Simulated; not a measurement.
Method: DFT PBE, scalar-relativistic, plane waves, PAW. All cells share a 420 eV cutoff and Γ-centred k meshes spaced about 0.3 Å⁻¹ or finer (0.25 for metals, 2π included). No spin polarisation.

Temperature and zero-point effects are left out.

Two forms of Bi4BN3 were relaxed alike.

1.

```xyz
8
Lattice="-2.5585 2.5585 5.2360 2.5585 -2.5585 5.2360 2.5585 2.5585 -5.2360" Properties=species:S:1:pos:R:3 pbc="T T T"
B     0.0000    0.0000    5.2360
Bi    0.0000    2.5585    0.0000
Bi    2.5585    0.0000    0.0000
Bi    0.0000    0.0000    7.8498
Bi    0.0000    0.0000    2.6222
N     2.5585    0.0000    2.6180
N     0.0000    2.5585    2.6180
N     0.0000    0.0000    0.0000
```

2.

```xyz
8
Lattice="-2.8605 2.8605 5.4715 2.8605 -2.8605 5.4715 2.8605 2.8605 -5.4715" Properties=species:S:1:pos:R:3 pbc="T T T"
B     0.0000    0.0000    0.0000
Bi    1.3724    1.3724    4.2562
Bi    1.4881    1.4881   -1.2153
Bi    1.3724   -1.3724    6.6868
Bi   -1.3724    1.3724    6.6868
N     0.0000    2.8605    0.0000
N     2.8605    0.0000    0.0000
N     0.0000    0.0000    5.4715
```

Question: Which would you expect to be lower, and how large is the difference?

Answer: Cell 2 is lower, by 20 meV/atom. Cell 1 has space group I4/mmm (No. 139), 17.1 Å³/atom and no gap on its mesh; cell 2 has space group I-42m (No. 121), 22.4 Å³/atom and no gap. Counting B or N atoms around Bi (for each partner element, those within 1.25 times its shortest distance or 1.15 times the sum of covalent radii, where it is the nearest in units of that sum or under 1.3), cell 1 has Bi 6 and cell 2 has Bi 4. Even the lower one lies +0.89 eV/atom against the reference forms of the elements (uncorrected), so neither is stable at this level. In cell 1, B is surrounded by 6 Bi at 2.56–2.61 Å; Bi on a site of symmetry mmm has 2 B at 2.56 Å and 4 N at 2.56–2.62 Å; N on a site of symmetry -4m2 has 6 Bi at 2.56–2.62 Å; 2 more sites not described. In cell 2, B has 4 Bi at 2.43 Å and 4 N at 2.86 Å; around Bi lie 3 N at 2.29–2.36 Å and 1 B at 2.43 Å; N on a site of symmetry 222 has 4 Bi at 2.36 Å, 2 B at 2.86 Å and 2 N at 2.86 Å; 1 more site not described. Both come from trial cells of a structure search, whose lowest cell (Cm, 18.9 Å³/atom) lies 65 meV/atom below the lower of the two.

For metals, differences of a few meV/atom aren't resolved. No dispersion correction is applied, so the spacing and binding between layers, chains or molecules are poorly described (I-42m), and this can change margins and order among such cells. Spin–orbit coupling, which can matter for Bi, is left out. With atoms moved at random, cell 2 ended within 5 meV/atom of its own energy, in a cell of lower symmetry. Other cells relaxed within their symmetry can be saddle points. Some candidate types were left out of the draw beforehand, so a known form may be missing.

Cost: 3 of the runs behind this (PBE cell relaxation; inputs of 8 atoms) took 99 s to 3.3 min of wall time each, on one thread of Intel Xeon Platinum 8375C (Ice Lake). Launch command: `dft run input.yaml --threads 1 --pin off --max-ram 2560MiB --backend cpu --events-out ev --progress --plain --runs-dir out`. The hosts were shared, and the program was a development build.
